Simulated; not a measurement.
Ga2AsP, ordered on the zincblende lattice (R3m) with 4 atoms a cell, relaxed with r2SCAN. It is trigonal, R3m (No. 160); conventional cell a = 3.930 Å, c = 19.260 Å, 21.47 Å³ an atom. P is surrounded by 4 Ga at 2.36–2.39 Å; As is surrounded by 4 Ga at 2.42–2.45 Å; Ga is surrounded by 3 P at 2.39 Å and 1 As at 2.45 Å; Ga is surrounded by 1 P at 2.36 Å and 3 As at 2.42 Å.

The axes x, y and z are those of this cell:
```
CELL_PARAMETERS angstrom
1.96493 1.13445 6.41996
-1.96493 1.13445 6.41996
0.00000 -2.26890 6.41996
ATOMIC_POSITIONS crystal
P 0.99995 0.99995 0.99995
As 0.50012 0.50012 0.50012
Ga 0.62739 0.62739 0.62739
Ga 0.12254 0.12254 0.12254
```

Unstrained: With PBE the gap is 0.996 eV and direct, at Γ. With r2SCAN the gap is 1.464 eV and direct, at Γ. Meshes: PBE 8×8×8, r2SCAN 8×8×8. Strains are changes of length per length, and xy shears are angles. After each strain the atoms were relaxed again with r2SCAN within the symmetry that the strain leaves, so tilts or polar shifts that break it weren't tested; points keep the names that they have in the unstrained zone. No spin polarisation and no zero-point or thermal motion; the cell was built from a prototype and may be hypothetical.

(1) Apply xy shear, engineering strain (angle) -4.46 %. How far does the gap move, against the unstrained cell?

Results:

(1) PBE: the gap goes from 0.996 to 0.780 eV (-0.216 eV); it turns from direct (Γ) to indirect (Γ → F [(0, -1/2, -1/2)]); least and direct gap lie within 0.04 eV, so its kind isn't settled; with r2SCAN the top three valence levels at Γ, grouped 2+1 from the top over 108 meV, become 1+1+1 over 339 meV. r2SCAN: the gap goes from 1.464 to 1.110 eV (-0.354 eV); it turns from direct (Γ) to indirect (Γ → F [(0, -1/2, -1/2)]). The r2SCAN energy rises by 7.5 meV an atom.

The runs are scalar-relativistic, without spin-orbit coupling.

The splittings at Γ are without spin-orbit coupling, which regroups them where it is of like size or larger.

Wall times with 4 atoms in the input: PBE single point, 16 s on 4 threads; PBE band structure, 16 s on 2 threads; r2SCAN single point (2 runs), 29 to 35 s each on 2 to 4 threads; PBE relaxation, 73 s on 2 threads; r2SCAN relaxation, 85 s on 2 threads. They ran on Arm Neoverse V1 (where recorded). Launch command of the longest: `dft run input.yaml --threads 2 --pin off --max-ram 2211MiB --backend cpu --events-out ev --progress --plain --runs-dir out`. Each time covers all that its run computed. Some hosts were shared, so the times are rough. The program was a development build.
